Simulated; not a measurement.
All numbers below come from DFT PBE, scalar-relativistic, plane waves, PAW. All cells share a 420 eV cutoff and Γ-centred k meshes spaced at most about 0.3 Å⁻¹ (about 0.25 or finer for metals, 2π included). No spin polarisation.

All energies are static (0 K, no zero-point motion).

Compare these two cells of IrRh4, each relaxed at this level.

A.

```yaml
crystal:
  lattice:
    - [2.73063, 0.00000, 0.00000]
    - [-1.36531, 2.36479, 0.00000]
    - [0.00000, 0.00000, 21.97256]
  atoms:
    - { symbol: Ir, position: [0.66667, 0.33333, 0.75000] }
    - { symbol: Ir, position: [0.33333, 0.66667, 0.25000] }
    - { symbol: Rh, position: [0.66667, 0.33333, 0.95028] }
    - { symbol: Rh, position: [0.66667, 0.33333, 0.15004] }
    - { symbol: Rh, position: [0.66667, 0.33333, 0.34996] }
    - { symbol: Rh, position: [0.66667, 0.33333, 0.54972] }
    - { symbol: Rh, position: [0.33333, 0.66667, 0.65004] }
    - { symbol: Rh, position: [0.33333, 0.66667, 0.84996] }
    - { symbol: Rh, position: [0.33333, 0.66667, 0.04972] }
    - { symbol: Rh, position: [0.33333, 0.66667, 0.45028] }
```

B.

```yaml
crystal:
  lattice:
    - [-3.03364, 3.03364, 1.91748]
    - [3.03364, -3.03364, 1.91748]
    - [3.03364, 3.03364, -1.91748]
  atoms:
    - { symbol: Ir, position: [0.00000, 0.00000, 0.00000] }
    - { symbol: Rh, position: [0.79932, 0.60133, 0.40064] }
    - { symbol: Rh, position: [0.20068, 0.39867, 0.59936] }
    - { symbol: Rh, position: [0.39867, 0.79932, 0.19799] }
    - { symbol: Rh, position: [0.60133, 0.20068, 0.80201] }
```

Task: Which would you expect to be lower, and how large is the difference?

Result: B is lower, by 49 meV/atom. A has Ir and Rh ordered on hcp sites, space group P6_3/mmc (No. 194), 14.2 Å³/atom and no gap on its mesh; B has Ir and Rh ordered on fcc sites, space group I4/m (No. 87), 14.1 Å³/atom and no gap. Counting all near atoms (those within 1.25 times the shortest distance at each site), A and B both have Ir 12, Rh 12. Both come from invented guesses.

These runs have no spin–orbit coupling, which can matter for Ir. Cells relaxed within their symmetry can be saddle points.
